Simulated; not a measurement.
**LuFeSi, a known structure type with other elements, at an estimated volume**

```yaml
crystal:
  lattice:
    - [0.00000, 3.88753, 0.00000]
    - [5.28113, -1.94377, 0.00000]
    - [-1.20313, 1.94377, -5.29920]
  atoms:
    - { symbol: Fe, position: [0.19929, 0.80653, 0.40795] }
    - { symbol: Fe, position: [0.80071, 0.19347, 0.59205] }
    - { symbol: Lu, position: [0.44050, 0.65864, 0.77764] }
    - { symbol: Lu, position: [0.55950, 0.34136, 0.22236] }
    - { symbol: Si, position: [0.15497, 0.11527, 0.80533] }
    - { symbol: Si, position: [0.84503, 0.88473, 0.19467] }
```

Single point with r2SCAN, no spin polarisation. Cutoff 500 eV, PAW datasets, 6×6×6 Γ-centred k mesh, fermi-dirac filling (width 0.0114 eV).

(1) How is the charge shared?

(2) Is it stable against the elements?

(3) What does the stress say?

(4) Metal or insulator?

Origin: a known structure type with other elements, at an estimated volume, so it need not be a known compound. Caveats: no spin polarisation, so a magnetic state may lie lower.

## Answers

(1) Bader charges in e: Lu +1.56, Fe -0.69, Si -0.87. In the mean Lu gives up most and Si takes most.

(2) -0.20 eV an atom against the elements' usual phases (free molecules for gases, crystals otherwise, with no correction for O₂ or N₂), so it is bound against them; other compounds may still compete. Relaxing would lower it.

(3) The pressure is -12.1 GPa (compression positive), so with the atoms held at these fractions the cell would first shrink; the forces are large, so a full relaxation may end otherwise. The principal stresses -16.1, -13.9, -6.1 GPa differ, so its shape would change too.

(4) It is a metal, with about 6.4 states/eV a cell as the mean within 0.25 eV of the Fermi level, mostly Fe d (71 %) and Lu d (16 %).

The run behind this (6 atoms in its input) took 3.6 min of wall time on one thread (processor not recorded). The program was a development build.
